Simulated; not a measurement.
All numbers below come from DFT PBE, scalar-relativistic, plane waves, PAW. Cutoff 420 eV, Γ-centred meshes of about 0.25 Å⁻¹ or finer for metals and 0.3 Å⁻¹ for insulators (2π included), Gaussian smearing. Collinear spin where magnetic atoms keep a moment.

All energies are static (0 K, no zero-point motion).

Two forms of MnB₄W were relaxed alike.

1. (ferromagnetic moments up to 0.2 μB)

```
Mn B W
1.0
     2.87066    0.00000    0.00000
    -1.43533    2.48606    0.00000
     0.00000    0.00000    7.35708
Mn B W
1 4 1
Cartesian
  0.0000 0.0000 0.0000
  0.0000 0.0000 5.3006
  1.4353 0.8287 5.9699
  1.4353 0.8287 1.3872
  0.0000 0.0000 2.0564
  1.4353 0.8287 3.6785
```

2. (ferromagnetic moments up to 2.0 μB)

```
Mn B W
1.0
     3.00910    0.00000    0.00000
    -1.50455    2.60596    0.00000
     0.00000    0.00000    6.30928
Mn B W
1 4 1
Cartesian
  0.0000 0.0000 0.0000
  1.5046 0.8687 4.8201
  1.5046 0.8687 1.4892
  0.0000 1.7373 4.8201
  0.0000 1.7373 1.4892
  0.0000 0.0000 3.1546
```

**Question.** Which form is favoured at zero pressure, and by what margin per atom?

**Answer.** Cell 1 is lower, by 94 meV/atom. Cell 1 has space group P-6m2 (No. 187), 8.8 Å³/atom and no gap on its mesh; cell 2 has space group P6/mmm (No. 191), 8.2 Å³/atom and no gap. Counting B atoms around Mn and W (those within 1.25 times the shortest such distance or 1.15 times the sum of covalent radii), cell 1 has Mn 8, W 8 and cell 2 has Mn 12, W 12. Cell 1 and cell 2 both hold B–B nets. The lower one is the more open, so pressure narrows the difference. Both come from trial cells of a structure search, whose lowest cell (P-6m2, 8.5 Å³/atom) lies 23 meV/atom below the lower of the two.

These runs have no spin–orbit coupling, which can matter for W. Another magnetic order may lie lower. Cells relaxed within their symmetry can be saddle points. Some structure types and database cells were kept out of the candidates from the start, so a known form may be missing.

Time and hardware: 3 of the runs behind this (PBE cell relaxation; inputs of 6 to 12 atoms) took 63 s to 7.3 min of wall time each, on one thread of Intel Xeon 6975P-C (Granite Rapids). Launch command: `dft run input.yaml --threads 1 --pin off --max-ram 2560MiB --backend cpu --events-out ev --progress --plain --runs-dir out`. The hosts were shared, so the times are rough. The program was a development build.
